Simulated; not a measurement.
# Two self-consistent states of Ba2NiWO6

An SCF can end in more than one state. Here Ba2NiWO6, a cell strained and shaken away from equilibrium, is run from each state found earlier: which lies lowest, and what else changes?

Program: an electronic-structure code. Level of theory: DFT, PBE, with U_eff = 1.14 eV on Ni d, plane waves, PAW. These are calculated values, not measurements.

## Step 1: The cell

Cell: a = 5.714 Å, b = 5.674 Å, c = 5.727 Å, α = 60.28°, β = 60.87°, γ = 60.73°. Nearest neighbours (Å) of the first eight atoms: Ba1: 12 O at 2.72 to 2.99; Ba2: 12 O at 2.77 to 2.97; W3: 6 O at 1.93 to 2.13; Ni4: 6 O at 1.97 to 2.13; O5: 1 W at 1.93, 1 Ni at 2.13, 3 Ba at 2.78 to 2.89; O6: 1 W at 2.00, 1 Ni at 2.04, 4 Ba at 2.72 to 2.97; O7: 1 W at 1.97, 1 Ni at 2.11, 2 Ba at 2.74 to 2.77; O8: 1 W at 1.99, 1 Ni at 2.09, 4 Ba at 2.83 to 2.96.

Structure file:

```cif
data_structure
_symmetry_space_group_name_H-M 'P 1'
_symmetry_Int_Tables_number 1
_cell_length_a 5.7141
_cell_length_b 5.6740
_cell_length_c 5.7265
_cell_angle_alpha 60.278
_cell_angle_beta 60.873
_cell_angle_gamma 60.729
_cell_volume 133.14
loop_
_atom_site_label
_atom_site_type_symbol
_atom_site_fract_x
_atom_site_fract_y
_atom_site_fract_z
_atom_site_occupancy
Ba1 Ba 0.24314 0.25496 0.24481 1
Ba2 Ba 0.73374 0.76183 0.74672 1
W1 W 0.99889 0.00897 0.00317 1
Ni1 Ni 0.48974 0.50307 0.50656 1
O1 O 0.75586 0.23510 0.25127 1
O2 O 0.22729 0.73113 0.26584 1
O3 O 0.24095 0.74753 0.78010 1
O4 O 0.76568 0.24887 0.74538 1
O5 O 0.23951 0.24793 0.74157 1
O6 O 0.72051 0.76076 0.25518 1
```

The states: A, Ni4 down (collinear spin); B, no atom with a moment over 0.3 μB (collinear spin). Each run reads its own saved solution as saved_state.

## Step 2: Run from state A

File input.yaml:

```yaml
crystal:
  lattice:
    - [-0.053714, 4.045048, 4.03556]
    - [4.027948, -0.014402, 3.996248]
    - [4.060234, 4.038022, -0.046688]
  atoms:
    - { symbol: Ba, position: [0.243138, 0.254956, 0.244812] }
    - { symbol: Ba, position: [0.73374, 0.761826, 0.746717] }
    - { symbol: W, position: [0.998887, 0.00897, 0.003168], spin: 1.0 }
    - { symbol: Ni, position: [0.489741, 0.503073, 0.506562], spin: -2.0 }
    - { symbol: O, position: [0.755856, 0.235096, 0.251274] }
    - { symbol: O, position: [0.227294, 0.731131, 0.265841] }
    - { symbol: O, position: [0.240948, 0.747529, 0.780102] }
    - { symbol: O, position: [0.765679, 0.248874, 0.745384] }
    - { symbol: O, position: [0.23951, 0.247934, 0.741571] }
    - { symbol: O, position: [0.720507, 0.760758, 0.255179] }
kpoints:
  mp_grid: { grid: [4, 4, 4], shift: [0.0, 0.0, 0.0] }
magnetization:
  spin_polarized: true
scf:
  occupations: { method: tetrahedron }
  lower_state_search: "off"
  max_iter: 200
hamiltonian:
  pseudopotentials: { kind: paw }
  xc: pbe
  hubbard:
    projectors: all-electron-ortho-atomic
    sites: [{ species: Ni, l: d, u_eff: 1.14 }]
basis:
  ecutwfc: 420
  fft_grid_basis: typed
output:
  forces: true
  stress: true
  eigenvalues: true
  populations: true
  elf: true
  write_potential: true
  volumetric_format: npy
  dos:
    e_range: [-12, 8]
    de: 0.05
    projected: { site_lists: { Ba: [Ba], Ni: [Ni], O: [O], W: [W] } }
  write_density: true
checkpoint:
  read: saved_state
```

The run is started by

```
dft run input.yaml --threads 2 --pin off --max-ram 5120MiB --backend cpu --events-out ev --progress --plain --runs-dir out
```

Log, cut to the lines that bear on the results:

```text
Warning: output.forces, output.stress, relax.cell or npt_langevin: where a Kohn–Sham band that disperses or a degenerate level is filled in part under the method tetrahedron, the forces or the stress that this run publishes need not agree with its energy (scf.occupations.method in the [...]
Warning: checkpoint.read: basis.xc_grid differs: saved 1, current 2 (points along each axis for each point of the dense box; where the key is left out runs that use forces, runs that use the stress, dielectric runs by a finite field, finite-displacement phonons, runs of [...]
Warning: RAYON_NUM_THREADS=2 ignored (pool sized by the plan → 2); use --threads N
Ba: projections on atomic orbitals take those of the free atom [Kr 4d10] 5s2 5p6 6s2, of charge +0.00 (hamiltonian.pseudopotentials.projection_atoms); the dataset's partial waves leave at most 9.7e-6 of an orbital's norm unspanned inside its sphere
W: projections on atomic orbitals take those of the free atom [Kr 4d10 4f14] 5s2 5p6 5d4 6s2, of charge +0.00 (hamiltonian.pseudopotentials.projection_atoms); the dataset's partial waves leave at most 6.5e-5 of an orbital's norm unspanned inside its sphere
Ni: projections on atomic orbitals take those of the free atom [Ne] 3s2 3p6 3d8 4s2, of charge +0.00 (hamiltonian.pseudopotentials.projection_atoms); the dataset's partial waves leave at most 1.6e-6 of an orbital's norm unspanned inside its sphere
O: projections on atomic orbitals take those of the free atom [He] 2s2 2p4, of charge +0.00 (hamiltonian.pseudopotentials.projection_atoms); the dataset's partial waves leave at most 1.9e-8 of an orbital's norm unspanned inside its sphere
[...]
this state was not tested for a lower state beside it, because cold or Methfessel-Paxton smearing, or corrected tetrahedra, fill the levels in a way that the test cannot read (fill_not_monotonic; see scf.lower_state_search)
SCF converged after 10 iterations
Magnetization: -2.0000 μB (43.0000 up, 45.0000 down)
Absolute magnetization: 2.0758 μB (∫|ρ↑−ρ↓|, with the PAW one-centre terms)
Spin contamination: 0.0060 ħ² per cell (⟨S²⟩ above its minimum at these occupations)
[...]
Free energy (F): -31535.539960 eV
[...]
E sigma→0 (E₀):  -31535.539960 eV
Fermi energy:    11.333089 eV
[...]
--- Forces (eV/Å), atoms counted from 1 ---
  atom   1  Ba     0.20488151     0.30922846     0.00746447
  atom   2  Ba    -0.07329157     0.33401147     0.04895429
  atom   3  W     -0.91981119    -0.70607438    -1.34545137
  atom   4  Ni    -0.01070398     0.08088472     0.09441763
  atom   5  O     -1.12060392    -0.07367759     0.36646666
  atom   6  O      0.44358566    -1.90668940     0.74048690
  atom   7  O      0.91955129    -0.37627974    -0.22824273
  atom   8  O      0.18104734     1.46482554    -0.47771090
[...]
--- Stress (GPa, compression-positive) ---
       -1.031057       0.766201       2.721904
        0.766264      -2.034909       1.703846
        2.721966       1.703841      -1.532949
  P = ⅓ Tr σ = -1.5330 GPa (-15.330 kbar)
--- Band table (eV; the first three rows and the last of 72) ---
[...]
Occupation matrices written to <dir>
--- Löwdin populations: 10 sites ---
  site symbol       q [e]    m [muB]
     0     Ba      8.2456     0.0007
     1     Ba      8.2464     0.0007
     2      W     12.3828    -0.0357
     3     Ni     16.8150    -1.5724
     4      O      6.8782    -0.0570
     5      O      6.9167    -0.0677
     6      O      6.9191    -0.0682
     7      O      6.9182    -0.0633
     8      O      6.8766    -0.0536
     9      O      6.9920    -0.0839
  spilling = 0.009198 (of n_electrons = 88.000000)
```

It took 47 s on 2 threads of Arm Neoverse V1, shared host; peak memory 0.79 GiB.

## Step 3: State A: levels and charges

States per cell by energy window, from dos.tsv and pdos.tsv (tetrahedra; eV from the Fermi level):

```csv
from,to,total,up,down,Ni d,O p,W d
-7.0,-6.0,1.56,0.64,0.92,0.04,1.06,0.20
-6.0,-5.0,4.72,2.36,2.36,0.53,3.03,0.75
-5.0,-4.0,7.62,3.18,4.43,0.70,4.65,1.63
-4.0,-3.0,6.93,3.66,3.26,1.50,4.76,0.24
-3.0,-2.0,7.67,3.67,3.98,1.26,5.76,0.19
-2.0,-1.0,10.17,4.48,5.69,1.92,7.70,0.12
-1.0,0.0,5.35,3.00,2.35,2.32,2.80,0.07
0.0,1.0,0.00,0.00,0.00,0.00,0.00,0.00
1.0,2.0,2.21,1.80,0.41,1.04,0.43,0.59
2.0,3.0,5.79,3.21,2.59,0.54,1.91,2.98
3.0,4.0,0.00,0.00,0.00,0.00,0.00,0.00
4.0,5.0,0.22,0.10,0.12,0.00,0.01,0.02
```

On the mesh the valence top lies at 0.00 eV and the conduction bottom at 1.39 eV on this scale.

Gathered by element (positive charge: electrons given up): Löwdin charges also hold the electrons that the projection spills.

```
element  atoms  Löwdin charge (e)  sphere moment, size (μB)
     Ba      2     +1.75 to +1.76                      0.00
      W      1              +1.62                      0.03
     Ni      1              +1.18                      1.59
      O      6     -0.99 to -0.88              0.04 to 0.06
```

Löwdin charges rest on a small set of atomic orbitals that misses 0.9 % of the electrons, so they need not add up to the cell's charge and can differ from Bader's even in sign.

Eigenvalues of the corrected shells' occupation matrices:

```
atom  shell  spin               eigenvalues
 Ni4      d    up  0.19 0.22 0.98 0.98 0.98
 Ni4      d  down  0.99 0.99 0.99 0.99 0.99
```

The main site moments: Ni4 down.

## Step 4: State B: the run

Changes to input.yaml since step 2:

```diff
@@ -8,4 +8,4 @@
     - { symbol: Ba, position: [0.73374, 0.761826, 0.746717] }
-    - { symbol: W, position: [0.998887, 0.00897, 0.003168], spin: 1.0 }
-    - { symbol: Ni, position: [0.489741, 0.503073, 0.506562], spin: -2.0 }
+    - { symbol: W, position: [0.998887, 0.00897, 0.003168] }
+    - { symbol: Ni, position: [0.489741, 0.503073, 0.506562] }
     - { symbol: O, position: [0.755856, 0.235096, 0.251274] }
```

The run is started by

```
dft run input.yaml --threads 2 --pin off --max-ram 5120MiB --backend cpu --events-out ev --progress --plain --runs-dir out
```

Log, cut to the lines that bear on the results:

```text
Warning: output.forces, output.stress, relax.cell or npt_langevin: where a Kohn–Sham band that disperses or a degenerate level is filled in part under the method tetrahedron, the forces or the stress that this run publishes need not agree with its energy (scf.occupations.method in the [...]
Warning: checkpoint.read: basis.xc_grid differs: saved 1, current 2 (points along each axis for each point of the dense box; where the key is left out runs that use forces, runs that use the stress, dielectric runs by a finite field, finite-displacement phonons, runs of [...]
Warning: RAYON_NUM_THREADS=2 ignored (pool sized by the plan → 2); use --threads N
Ba: projections on atomic orbitals take those of the free atom [Kr 4d10] 5s2 5p6 6s2, of charge +0.00 (hamiltonian.pseudopotentials.projection_atoms); the dataset's partial waves leave at most 9.7e-6 of an orbital's norm unspanned inside its sphere
W: projections on atomic orbitals take those of the free atom [Kr 4d10 4f14] 5s2 5p6 5d4 6s2, of charge +0.00 (hamiltonian.pseudopotentials.projection_atoms); the dataset's partial waves leave at most 6.5e-5 of an orbital's norm unspanned inside its sphere
[...]
Entropy (-TS):   -0.012174 eV (-1.217 meV/atom)
Fermi energy:    12.135681 eV
[...]
--- Forces (eV/Å), atoms counted from 1 ---
  atom   1  Ba     0.19794807     0.29860859     0.00800923
  atom   2  Ba    -0.07507518     0.32631359     0.04448992
  atom   3  W     -0.96868527    -0.75216934    -1.30702259
  atom   4  Ni    -0.07790667    -0.04141777     0.05933241
  atom   5  O     -1.19761522    -0.08998789     0.38618112
  atom   6  O      0.44572045    -1.60696833     0.76669481
  atom   7  O      1.04388802    -0.36746345    -0.22242759
  atom   8  O      0.20319860     1.26975179    -0.43284628
[...]
--- Stress (GPa, compression-positive) ---
       -0.094026       0.737936       2.599260
        0.737936      -2.755583       1.688870
        2.599260       1.688868      -3.610374
  P = ⅓ Tr σ = -2.1533 GPa (-21.533 kbar)
--- Band table (eV; the first three rows and the last of 72) ---
[...]
Occupation matrices written to <dir>
--- Löwdin populations: 10 sites ---
  site symbol       q [e]    m [muB]
     0     Ba      8.2432     0.0000
     1     Ba      8.2440     0.0000
     2      W     12.4092     0.0000
     3     Ni     16.9686     0.0000
     4      O      6.8607     0.0000
     5      O      6.8895     0.0000
     6      O      6.8983     0.0000
     7      O      6.8924     0.0000
     8      O      6.8500     0.0000
     9      O      6.9501     0.0000
  spilling = 0.009022 (of n_electrons = 88.000000)
```

It took 26 s on 2 threads of Arm Neoverse V1, shared host; peak memory 0.78 GiB.

## Step 5: State B: levels and charges

States per cell by energy window, from dos.tsv and pdos.tsv (tetrahedra; eV from the Fermi level):

```csv
from,to,total,Ni d,O p,W d
-8.0,-7.0,0.42,0.00,0.29,0.06
-7.0,-6.0,5.57,0.29,3.81,0.88
-6.0,-5.0,5.61,0.19,3.45,1.48
-5.0,-4.0,6.73,0.72,5.16,0.39
-4.0,-3.0,7.70,1.04,6.06,0.14
-3.0,-2.0,9.91,0.75,8.62,0.10
-2.0,-1.0,6.06,3.99,1.86,0.10
-1.0,0.0,1.90,1.35,0.34,0.10
0.0,1.0,2.13,1.36,0.57,0.09
1.0,2.0,6.00,0.15,2.02,3.44
2.0,3.0,0.00,0.00,0.00,0.00
3.0,4.0,0.09,0.00,0.00,0.00
4.0,5.0,2.73,0.01,0.24,0.61
```

By element, from the tables in the log (a charge is positive for electrons lost): Löwdin charges also hold the electrons that the projection spills.

| element | atoms | Löwdin charge (e) |
| --- | --- | --- |
| Ba | 2 | +1.76 |
| W | 1 | +1.59 |
| Ni | 1 | +1.03 |
| O | 6 | -0.95 to -0.85 |

Löwdin charges rest on a small set of atomic orbitals that misses 0.9 % of the electrons, so they need not add up to the cell's charge and can differ from Bader's even in sign.

Occupation eigenvalues of the Hubbard shells:

| atom | shell | spin | eigenvalues |
| --- | --- | --- | --- |
| Ni4 | d | up | 0.57 0.72 0.98 0.98 0.98 |
| Ni4 | d | down | 0.57 0.72 0.98 0.98 0.98 |

## Step 6: Comparison

```csv
state,free energy (meV/atom),largest site moment (μB),size of the net moment (μB/cell),gap (eV),pressure (GPa),largest force (eV/Å),SCF cycles
A,0.0,1.59,2.00,1.39,-1.5,2.47,10
B,105.7,0.00,0.00,metal,-2.2,1.85,11
```

**Reading.** State A wins by 105.7 meV per atom over B. They differ in kind: A is gapped, B is a metal. Spin-orbit coupling, left out here, can change that for 5d elements. The atoms are far from rest (forces to 2.5 eV/Å), so order and character hold for this geometry alone. At the same volume their pressures differ by 0.6 GPa, the state with the larger moments having the higher pressure, so it wants the larger volume. Every run converged, so convergence alone does not show that a state is the lowest.

Keep in mind: empty levels are not fully converged; gaps of Fe, Co and Ni magnets can come out low on these datasets; forces and stress under tetrahedra may miss the slope of the energy; an input typed no starting moments; the k mesh is coarse for a cell without a gap.
